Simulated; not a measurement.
What a trial cell of Pb₃I relaxes into

The calculation used DFT PBE, scalar-relativistic, plane waves, PAW. Cutoff 420 eV, Γ-centred k mesh, Gaussian smearing, no spin polarisation in the final step.

A relaxed cell is given with its space group left out.

```
CELL_PARAMETERS angstrom
4.39897 2.53975 4.21059
-4.39897 2.53975 4.21059
0.00000 -5.07949 4.21059
ATOMIC_POSITIONS crystal
Pb 0.97191 0.52809 0.75000
Pb 0.75000 0.97191 0.52809
Pb 0.52809 0.75000 0.97191
Pb 0.02809 0.47191 0.25000
Pb 0.25000 0.02809 0.47191
Pb 0.47191 0.25000 0.02809
I 0.50000 0.50000 0.50000
I 0.00000 0.00000 0.00000
```

Energies over the elements count from the elements' standard structures at the same level, with no empirical corrections.

What space group does it have?

R-3c (No. 167). Conventional cell: a = 8.798 Å, c = 12.632 Å. Around Pb lie 4 Pb at 3.34–3.38 Å and 4 I at 3.68–3.71 Å (next Pb at 4.11 Å); around I lie 12 Pb at 3.68–3.71 Å.

What is its formation energy per atom?

0.06 eV/atom.

Is it a metal?

Yes, bands cross the Fermi level on the 6×6×6 mesh.

The final run used a 6×6×6 mesh on its 8-atom cell and 0.10 eV smearing. The k mesh leaves about 4 meV/atom of noise in metals. Spin–orbit coupling is left out. The cell came from a trial start, so Pb₃I may not exist in this structure.

Cost: 3 runs of about 13 core-minutes in all, on Arm Neoverse V1 (shared hosts).